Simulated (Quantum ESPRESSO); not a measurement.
# ZnSe (Stilleite): zone-centre phonons, part 3 of 4

Which modes does ZnSe (Stilleite) have at the zone centre?

Quantum ESPRESSO 7.5; DFT LDA, scalar-relativistic, plane waves, PseudoDojo norm-conserving pseudopotentials.

So far. Step 6 (Zone-centre analysis): The rule moves no optical mode by more than 0.1 cm⁻¹. Step 7 (The LO-TO splitting (1 0 0)): The field moves one mode, from 219 to 252 cm⁻¹; the others stay.

## Step 9: Linear response at Γ, volume × 0.94

It starts from a fresh copy of the ground state of step 8.

ph.in reads:

```
phonons
&inputph
   prefix = 'x'
   outdir = './tmp'
   fildyn = 's.dyn'
   tr2_ph = 1.0d-18
   epsil = .true.
/
0.000000000000 0.000000000000 0.000000000000
```

Launch:

```sh
OMP_NUM_THREADS=1 mpirun -n 4 ph.x -nk 4 -in ph.in > ph.out
```

The program printed:

```text
[banners, grids, parts of the stress and lines that vanish by symmetry left out]
[banner, memory and clock lines left out]
Program PHONON v.7.5

     ./tmp/x.save/

     IMPORTANT: XC functional enforced from input :
     Exchange-correlation= PW
                           (   1   4   0   0   0   0   0)
     Any further DFT definition will be discarded
     Please, verify this is what you really want

     G-vector sticks info

     Reading collected, re-writing distributed wavefunctions in ./tmp/

     Number and degeneracy of irreps per q-point
       N         xq(1)         xq(2)         xq(3)   N irreps
       1   0.000000000   0.000000000   0.000000000       2
        3   3

     Calculation of q =    0.0000000   0.0000000   0.0000000

     phonons

     bravais-lattice index     =            2
     lattice parameter (alat)  =      10.3047  a.u.
     unit-cell volume          =     273.5528 (a.u.)^3
     number of atoms/cell      =            2
     number of atomic types    =            2
     kinetic-energy cut-off    =      95.0000  Ry
     charge density cut-off    =     380.0000  Ry
     convergence threshold     =      1.0E-18
     beta                      =       0.7000
     number of iterations used =            4
     Exchange-correlation= PW
                           (   1   4   0   0   0   0   0)

     celldm(1)=   10.30466  celldm(2)=    0.00000  celldm(3)=    0.00000
     celldm(4)=    0.00000  celldm(5)=    0.00000  celldm(6)=    0.00000

     crystal axes: (cart. coord. in units of alat)
               a(1) = ( -0.5000  0.0000  0.5000 )
               a(2) = (  0.0000  0.5000  0.5000 )
               a(3) = ( -0.5000  0.5000  0.0000 )

     reciprocal axes: (cart. coord. in units 2 pi/alat)
               b(1) = ( -1.0000 -1.0000  1.0000 )
               b(2) = (  1.0000  1.0000  1.0000 )
               b(3) = ( -1.0000  1.0000 -1.0000 )

     Atoms inside the unit cell:

     Cartesian axes

     site n.  atom      mass           positions (alat units)
        1  Zn     65.3800   tau(    1) = (    0.00000    0.00000    0.00000  )
        2  Se     78.9710   tau(    2) = (   -0.25000    0.25000    0.25000  )

     Computing dynamical matrix for
                    q = (   0.0000000   0.0000000   0.0000000 )

     25 Sym.Ops. (with q -> -q+G )

     G cutoff = 1022.0950  (  34327 G-vectors)     FFT grid: ( 45, 45, 45)
     number of k points=    29
                       cart. coord. in units 2pi/alat
        k(    1) = (   0.0000000   0.0000000   0.0000000), wk =   0.0039062
        k(    2) = (  -0.1250000   0.1250000  -0.1250000), wk =   0.0312500
        k(    3) = (  -0.2500000   0.2500000  -0.2500000), wk =   0.0312500
        [... further k-points left out ...]

     PseudoPot. # 1 for Zn read from file:
     ./pseudo/Zn.upf
     Pseudo is Norm-conserving + core correction, Zval = 20.0
     Using radial grid of 1296 points,  6 beta functions with:
                l(1) =   0
                l(2) =   0
                l(3) =   1
                l(4) =   1
                l(5) =   2
                l(6) =   2

     PseudoPot. # 2 for Se read from file:
     ./pseudo/Se.upf
     Pseudo is Norm-conserving + core correction, Zval = 16.0
     Using radial grid of 1198 points,  6 beta functions with:
                l(1) =   0
                l(2) =   0
                l(3) =   1
                l(4) =   1
                l(5) =   2
                l(6) =   2

     Mode symmetry, T_d (-43m)  point group:

     Electric field:
     Dielectric constant
     Born effective charges as d Force / d E

     Atomic displacements:
     There are    2 irreducible representations

     Representation     1      3 modes -  To be done

     Representation     2      3 modes -  To be done

     Alpha used in Ewald sum =   2.8000

     Electric Fields Calculation

      iter #   1   av.it.:   7.9
      thresh= 1.000E-02 alpha_mix =  0.700 |ddv_scf|^2 =  6.591E-08

      iter #   2   av.it.:  16.6
      thresh= 2.567E-05 alpha_mix =  0.700 |ddv_scf|^2 =  5.208E-09

      iter #   3   av.it.:  16.4
      thresh= 7.217E-06 alpha_mix =  0.700 |ddv_scf|^2 =  1.728E-10

      iter #   4   av.it.:  16.5
      thresh= 1.314E-06 alpha_mix =  0.700 |ddv_scf|^2 =  2.286E-12

      iter #   5   av.it.:  16.2
      thresh= 1.512E-07 alpha_mix =  0.700 |ddv_scf|^2 =  1.162E-13

      iter #   6   av.it.:  16.7
      thresh= 3.409E-08 alpha_mix =  0.700 |ddv_scf|^2 =  3.063E-16

      iter #   7   av.it.:  17.0
      thresh= 1.750E-09 alpha_mix =  0.700 |ddv_scf|^2 =  8.966E-18

      iter #   8   av.it.:  17.3
      thresh= 2.994E-10 alpha_mix =  0.700 |ddv_scf|^2 =  2.677E-20

     End of electric fields calculation

          Dielectric constant in cartesian axis

          (       7.924680648      -0.000000000      -0.000000000 )
          (      -0.000000000       7.924680648       0.000000000 )
          (      -0.000000000       0.000000000       7.924680648 )

          Effective charges (d Force / dE) in cartesian axis without acoustic sum rule applied (asr)

           atom    1  Zn    Mean Z*:        1.87351
      Ex  (        1.87351       -0.00000       -0.00000 )
      Ey  (       -0.00000        1.87351        0.00000 )
      Ez  (       -0.00000        0.00000        1.87351 )
           atom    2  Se    Mean Z*:       -1.92225
      Ex  (       -1.92225       -0.00000       -0.00000 )
      Ey  (       -0.00000       -1.92225        0.00000 )
      Ez  (       -0.00000        0.00000       -1.92225 )

          Effective charges Sum: Mean:       -0.04875
             -0.04875       -0.00000       -0.00000
             -0.00000       -0.04875        0.00000
             -0.00000        0.00000       -0.04875

          Effective charges (d Force / dE) in cartesian axis with asr applied:
           atom    1  Zn    Mean Z*:        1.89788
      E*x (        1.89788        0.00000       -0.00000 )
      E*y (       -0.00000        1.89788        0.00000 )
      E*z (       -0.00000        0.00000        1.89788 )
           atom    2  Se    Mean Z*:       -1.89788
      E*x (       -1.89788       -0.00000        0.00000 )
      E*y (        0.00000       -1.89788       -0.00000 )
      E*z (        0.00000       -0.00000       -1.89788 )

     Representation #   1 modes #   1   2   3

     Self-consistent Calculation

      iter #   1   av.it.:  10.3
      thresh= 1.000E-02 alpha_mix =  0.700 |ddv_scf|^2 =  5.026E-06

      iter #   2   av.it.:  16.6
      thresh= 2.242E-04 alpha_mix =  0.700 |ddv_scf|^2 =  1.144E-06

      iter #   3   av.it.:  16.1
      thresh= 1.070E-04 alpha_mix =  0.700 |ddv_scf|^2 =  7.121E-10

      iter #   4   av.it.:  16.3
      thresh= 2.668E-06 alpha_mix =  0.700 |ddv_scf|^2 =  1.047E-11

      iter #   5   av.it.:  16.6
      thresh= 3.236E-07 alpha_mix =  0.700 |ddv_scf|^2 =  3.218E-13

      iter #   6   av.it.:  16.8
      thresh= 5.673E-08 alpha_mix =  0.700 |ddv_scf|^2 =  3.190E-15

[...]
End of self-consistent calculation

     Convergence has been achieved

     Representation #   2 modes #   4   5   6

     Self-consistent Calculation

[...]
iter #   3   av.it.:  16.8
      thresh= 9.280E-05 alpha_mix =  0.700 |ddv_scf|^2 =  2.801E-09

      iter #   4   av.it.:  17.3
      thresh= 5.292E-06 alpha_mix =  0.700 |ddv_scf|^2 =  3.594E-10

      iter #   5   av.it.:  16.9
      thresh= 1.896E-06 alpha_mix =  0.700 |ddv_scf|^2 =  1.617E-12

      iter #   6   av.it.:  17.4
      thresh= 1.272E-07 alpha_mix =  0.700 |ddv_scf|^2 =  7.508E-15

      iter #   7   av.it.:  17.1
      thresh= 8.665E-09 alpha_mix =  0.700 |ddv_scf|^2 =  2.306E-16

      iter #   8   av.it.:  17.6
      thresh= 1.519E-09 alpha_mix =  0.700 |ddv_scf|^2 =  2.017E-18

      iter #   9   av.it.:  17.4
      thresh= 1.420E-10 alpha_mix =  0.700 |ddv_scf|^2 =  5.946E-20

     End of self-consistent calculation

     Convergence has been achieved

     Number of q in the star =    1
     List of q in the star:
          1   0.000000000   0.000000000   0.000000000

          Dielectric constant in cartesian axis

          (       7.924680648      -0.000000000      -0.000000000 )
          (      -0.000000000       7.924680648       0.000000000 )
          (      -0.000000000       0.000000000       7.924680648 )

          Effective charges (d Force / dE) in cartesian axis without acoustic sum rule applied (asr)

           atom    1  Zn    Mean Z*:        1.87351
      Ex  (        1.87351       -0.00000       -0.00000 )
      Ey  (       -0.00000        1.87351        0.00000 )
      Ez  (       -0.00000        0.00000        1.87351 )
           atom    2  Se    Mean Z*:       -1.92225
      Ex  (       -1.92225       -0.00000       -0.00000 )
      Ey  (       -0.00000       -1.92225        0.00000 )
      Ez  (       -0.00000        0.00000       -1.92225 )

          Effective charges Sum: Mean:       -0.04875
             -0.04875       -0.00000       -0.00000
             -0.00000       -0.04875        0.00000
             -0.00000        0.00000       -0.04875

          Effective charges (d Force / dE) in cartesian axis with asr applied:
           atom    1  Zn    Mean Z*:        1.89788
      E*x (        1.89788        0.00000       -0.00000 )
      E*y (       -0.00000        1.89788        0.00000 )
      E*z (       -0.00000        0.00000        1.89788 )
           atom    2  Se    Mean Z*:       -1.89788
      E*x (       -1.89788       -0.00000        0.00000 )
      E*y (        0.00000       -1.89788       -0.00000 )
      E*z (        0.00000       -0.00000       -1.89788 )

     Diagonalizing the dynamical matrix

     q = (    0.000000000   0.000000000   0.000000000 )

 **************************************************************************
     freq (    1) =       0.021807 [THz] =       0.727404 [cm-1]
     freq (    2) =       0.021807 [THz] =       0.727404 [cm-1]
     freq (    3) =       0.021807 [THz] =       0.727404 [cm-1]
     freq (    4) =       7.285131 [THz] =     243.005804 [cm-1]
     freq (    5) =       7.285131 [THz] =     243.005804 [cm-1]
     freq (    6) =       7.285131 [THz] =     243.005804 [cm-1]
 **************************************************************************

     Mode symmetry, T_d (-43m)  point group:

     freq (   1-   3) =          0.7  [cm-1]   --> T_2  G_15 P_4   I+R
     freq (   4-   6) =        243.0  [cm-1]   --> T_2  G_15 P_4   I+R
```

Elapsed: 7.2 min, on 4 MPI ranks of Arm Neoverse V1, shared host; 29 min of CPU time.

Read from the output:

```yaml
miss_of_the_charge_sum_rule: 0.04874 e
largest_acoustic_frequency_at_the_zone_centre_before_the_sum_rule: 0.73 cm⁻¹
highest_optical_zone_centre_mode_no_lo_to_term: 243.0 cm⁻¹
lowest_optical_zone_centre_mode: 243.0 cm⁻¹
mean_high_frequency_dielectric_constant: 7.925
largest_born_charge_in_size_third_of_the_trace: 1.922 e
```

Born charge (rows field, columns displacement), before the sum rule (e), principal values of the symmetric part by kind of site:

```
atom  atoms with these values    low  middle   high   mean
 Zn1                        1   1.87    1.87   1.87   1.87
 Se2                        1  -1.92   -1.92  -1.92  -1.92
```

In full for Se2:

```
-1.92  0.00  0.00
 0.00 -1.92  0.00
 0.00  0.00 -1.92
```

High-frequency dielectric tensor:

```
7.92 0.00 0.00
0.00 7.92 0.00
0.00 0.00 7.92
```

The highest optical mode without the LO-TO term lies at 243.0 cm⁻¹.

## Step 10: Ground state, volume × 0.97

scf.in reads:

```
&control
   calculation = 'scf'
   prefix = 'x'
   outdir = './tmp'
   pseudo_dir = './pseudo'
   tprnfor = .true.
   tstress = .true.
/
&system
   ibrav = 2
   celldm(1) = 10.41313879
   nat = 2
   ntyp = 2
   ecutwfc = 95.0
   occupations = 'fixed'
   nbnd = 20
/
&electrons
   conv_thr = 1.0d-12
   mixing_beta = 0.7
   electron_maxstep = 100
/
ATOMIC_SPECIES
 Zn     65.3800  Zn.upf
 Se     78.9710  Se.upf
ATOMIC_POSITIONS crystal
 Zn     0.000000000   0.000000000   0.000000000
 Se     0.250000000   0.250000000   0.250000000
K_POINTS automatic
 8 8 8 0 0 0
```

Launch:

```sh
OMP_NUM_THREADS=1 mpirun -n 4 pw.x -nk 4 -in scf.in > scf.out
```

The program printed:

```text
[banners, grids, parts of the stress and lines that vanish by symmetry left out]
[banner, memory and clock lines left out]
Program PWSCF v.7.5

[...]
kinetic-energy cutoff     =      95.0000  Ry
     charge density cutoff     =     380.0000  Ry
     scf convergence threshold =      1.0E-12
[...]
Exchange-correlation= SLA  PW   NOGX NOGC
                           (   1   4   0   0   0   0   0)
[...]
24 Sym. Ops. (no inversion) found
[...]
number of k points=    29
[...]
End of self-consistent calculation
[...]
highest occupied, lowest unoccupied level (ev):     9.4198   10.7974
!    total energy              =    -660.30333291 Ry
[...]
convergence has been achieved in  10 iterations
[...]
atom    1 type  1   force =     0.00000000    0.00000000    0.00000000
     atom    2 type  2   force =     0.00000000    0.00000000    0.00000000
     Total force =     0.000000     Total SCF correction =     0.000000
[...]
total   stress  (Ry/bohr**3)                   (kbar)     P=       23.92
[...]
XML data file, charge density, pseudopotentials, collected wavefunctions
```

Wall time 14 s (4 MPI ranks); 57 s of CPU time.

Read from the output:

- volume per atom: 20.92 Å³
- pressure: 2.392 GPa
- gap on the k-mesh: 1.378 eV

## Step 11: Zone-centre response, volume × 0.97

It starts from a fresh copy of the ground state of step 10.

ph.in is that of step 9.

Launch:

```sh
OMP_NUM_THREADS=1 mpirun -n 4 ph.x -nk 4 -in ph.in > ph.out
```

The program printed:

```text
[banners, grids, parts of the stress and lines that vanish by symmetry left out]
[banner, memory and clock lines left out]
Program PHONON v.7.5

[...]
Exchange-correlation= PW
                           (   1   4   0   0   0   0   0)
[...]
kinetic-energy cut-off    =      95.0000  Ry
     charge density cut-off    =     380.0000  Ry
     convergence threshold     =      1.0E-18
[...]
Exchange-correlation= PW
                           (   1   4   0   0   0   0   0)
[...]
q = (   0.0000000   0.0000000   0.0000000 )
     25 Sym.Ops. (with q -> -q+G )
     G cutoff = 1043.7276  (  35341 G-vectors)     FFT grid: ( 45, 45, 45)
     number of k points=    29
[...]
Mode symmetry, T_d (-43m)  point group:
[...]
Dielectric constant
[...]
End of electric fields calculation
          Dielectric constant in cartesian axis
          (       8.105952064       0.000000000      -0.000000000 )
[...]
Ey  (        0.00000        1.92699       -0.00000 )
      Ez  (        0.00000       -0.00000        1.92699 )
           atom    2  Se    Mean Z*:       -1.97668
      Ex  (       -1.97668        0.00000       -0.00000 )
      Ey  (       -0.00000       -1.97668        0.00000 )
      Ez  (       -0.00000        0.00000       -1.97668 )
          Effective charges Sum: Mean:       -0.04968
[...]
Effective charges (d Force / dE) in cartesian axis with asr applied:
           atom    1  Zn    Mean Z*:        1.95184
[...]
atom    2  Se    Mean Z*:       -1.95184
[...]
q = (    0.000000000   0.000000000   0.000000000 )
[...]
freq (    1) =      -0.057437 [THz] =      -1.915881 [cm-1]
     freq (    2) =      -0.057437 [THz] =      -1.915881 [cm-1]
     freq (    3) =      -0.057437 [THz] =      -1.915881 [cm-1]
     freq (    4) =       6.920196 [THz] =     230.832904 [cm-1]
     freq (    5) =       6.920196 [THz] =     230.832904 [cm-1]
     freq (    6) =       6.920196 [THz] =     230.832904 [cm-1]
[...]
Mode symmetry, T_d (-43m)  point group:
     freq (   1-   3) =         -1.9  [cm-1]   --> T_2  G_15 P_4   I+R
     freq (   4-   6) =        230.8  [cm-1]   --> T_2  G_15 P_4   I+R
```

Elapsed: 7.7 min, on 4 MPI ranks.

Read from the output:

```
miss of the charge sum rule                                       : 0.04969 e
largest acoustic frequency at the zone centre before the sum rule : -1.92 cm⁻¹
highest optical zone-centre mode (no LO-TO term)                  : 230.8 cm⁻¹
lowest optical zone-centre mode                                   : 230.8 cm⁻¹
mean high-frequency dielectric constant                           : 8.106
largest Born charge in size (third of the trace)                  : 1.977 e
```

Born charge (rows field, columns displacement), before the sum rule (e), principal values of the symmetric part by kind of site:

```
atom  atoms with these values    low  middle   high   mean
 Zn1                        1   1.93    1.93   1.93   1.93
 Se2                        1  -1.98   -1.98  -1.98  -1.98
```

In full for Se2:

```
-1.98  0.00  0.00
 0.00 -1.98  0.00
 0.00  0.00 -1.98
```

The highest optical mode without the LO-TO term lies at 230.8 cm⁻¹, -12.2 from the run before.

## Step 12: Ground state, volume × 1.03

Changes to scf.in since step 10:

```diff
@@ -10,3 +10,3 @@
    ibrav = 2
-   celldm(1) = 10.41313879
+   celldm(1) = 10.62356193
    nat = 2
```

Launch:

```sh
OMP_NUM_THREADS=1 mpirun -n 4 pw.x -nk 4 -in scf.in > scf.out
```

The program printed:

```text
[banners, grids, parts of the stress and lines that vanish by symmetry left out]
[banner, memory and clock lines left out]
Program PWSCF v.7.5

[...]
kinetic-energy cutoff     =      95.0000  Ry
     charge density cutoff     =     380.0000  Ry
     scf convergence threshold =      1.0E-12
[...]
Exchange-correlation= SLA  PW   NOGX NOGC
                           (   1   4   0   0   0   0   0)
[...]
24 Sym. Ops. (no inversion) found
[...]
number of k points=    29
[...]
End of self-consistent calculation
[...]
highest occupied, lowest unoccupied level (ev):     8.4440    9.5720
!    total energy              =    -660.30341146 Ry
[...]
convergence has been achieved in  11 iterations
[...]
atom    1 type  1   force =     0.00000000   -0.00000000    0.00000000
     atom    2 type  2   force =    -0.00000000    0.00000000   -0.00000000
     Total force =     0.000000     Total SCF correction =     0.000000
[...]
total   stress  (Ry/bohr**3)                   (kbar)     P=      -20.34
[...]
XML data file, charge density, pseudopotentials, collected wavefunctions
```

Run time: 16 s. Hardware: 4 MPI ranks; 65 s of CPU time.

Numbers from this step:

- volume per atom: 22.21 Å³
- pressure: -2.034 GPa
- gap on the k-mesh: 1.128 eV

## Step 13: Linear response at Γ, volume × 1.03

It starts from a fresh copy of the ground state of step 12.

ph.in is that of step 11.

Launch:

```sh
OMP_NUM_THREADS=1 mpirun -n 4 ph.x -nk 4 -in ph.in > ph.out
```

The program printed:

```text
[banners, grids, parts of the stress and lines that vanish by symmetry left out]
[banner, memory and clock lines left out]
Program PHONON v.7.5

[...]
Exchange-correlation= PW
                           (   1   4   0   0   0   0   0)
[...]
kinetic-energy cut-off    =      95.0000  Ry
     charge density cut-off    =     380.0000  Ry
     convergence threshold     =      1.0E-18
[...]
Exchange-correlation= PW
                           (   1   4   0   0   0   0   0)
[...]
q = (   0.0000000   0.0000000   0.0000000 )
     25 Sym.Ops. (with q -> -q+G )
     G cutoff = 1086.3360  (  37461 G-vectors)     FFT grid: ( 48, 48, 48)
     number of k points=    29
[...]
Mode symmetry, T_d (-43m)  point group:
[...]
Dielectric constant
[...]
End of electric fields calculation
          Dielectric constant in cartesian axis
          (       8.673345479       0.000000000       0.000000000 )
[...]
Ey  (        0.00000        2.02990       -0.00000 )
      Ez  (        0.00000       -0.00000        2.02990 )
           atom    2  Se    Mean Z*:       -2.08309
      Ex  (       -2.08309        0.00000       -0.00000 )
      Ey  (        0.00000       -2.08309        0.00000 )
      Ez  (        0.00000       -0.00000       -2.08309 )
          Effective charges Sum: Mean:       -0.05319
[...]
Effective charges (d Force / dE) in cartesian axis with asr applied:
           atom    1  Zn    Mean Z*:        2.05649
[...]
atom    2  Se    Mean Z*:       -2.05649
[...]
q = (    0.000000000   0.000000000   0.000000000 )
[...]
freq (    1) =      -0.081187 [THz] =      -2.708106 [cm-1]
     freq (    2) =      -0.081187 [THz] =      -2.708106 [cm-1]
     freq (    3) =      -0.081187 [THz] =      -2.708106 [cm-1]
     freq (    4) =       6.241475 [THz] =     208.193190 [cm-1]
     freq (    5) =       6.241475 [THz] =     208.193190 [cm-1]
     freq (    6) =       6.241475 [THz] =     208.193190 [cm-1]
[...]
Mode symmetry, T_d (-43m)  point group:
     freq (   1-   3) =         -2.7  [cm-1]   --> T_2  G_15 P_4   I+R
     freq (   4-   6) =        208.2  [cm-1]   --> T_2  G_15 P_4   I+R
```

It took 8.4 min on 4 MPI ranks; 33 min of CPU time.

Numbers from this step:

| Item | Value |
| --- | --- |
| miss of the charge sum rule | 0.05319 e |
| largest acoustic frequency at the zone centre before the sum rule | -2.71 cm⁻¹ |
| highest optical zone-centre mode (no LO-TO term) | 208.2 cm⁻¹ |
| lowest optical zone-centre mode | 208.2 cm⁻¹ |
| mean high-frequency dielectric constant | 8.673 |
| largest Born charge in size (third of the trace) | 2.083 e |

Born charge (rows field, columns displacement), before the sum rule (e), principal values of the symmetric part by kind of site:

```
atom  atoms with these values    low  middle   high   mean
 Zn1                        1   2.03    2.03   2.03   2.03
 Se2                        1  -2.08   -2.08  -2.08  -2.08
```

In full for Se2:

```
-2.08  0.00  0.00
 0.00 -2.08  0.00
 0.00  0.00 -2.08
```

The highest optical mode without the LO-TO term lies at 208.2 cm⁻¹, -22.6 from the run before.

(Part 3 of 4 ends here.)

[Host names and launcher messages were left out of these logs when they were recorded.]

[Logs are printed without paths, hosts, clocks, repeated set-up lines and the standing remarks that a program may print on its own settings, such as how far it seeks lower states.]

[Hosts, paths, dates, database ids (printed as entryN), source tags and the programs' standing remarks are cut or masked in the printed files.]
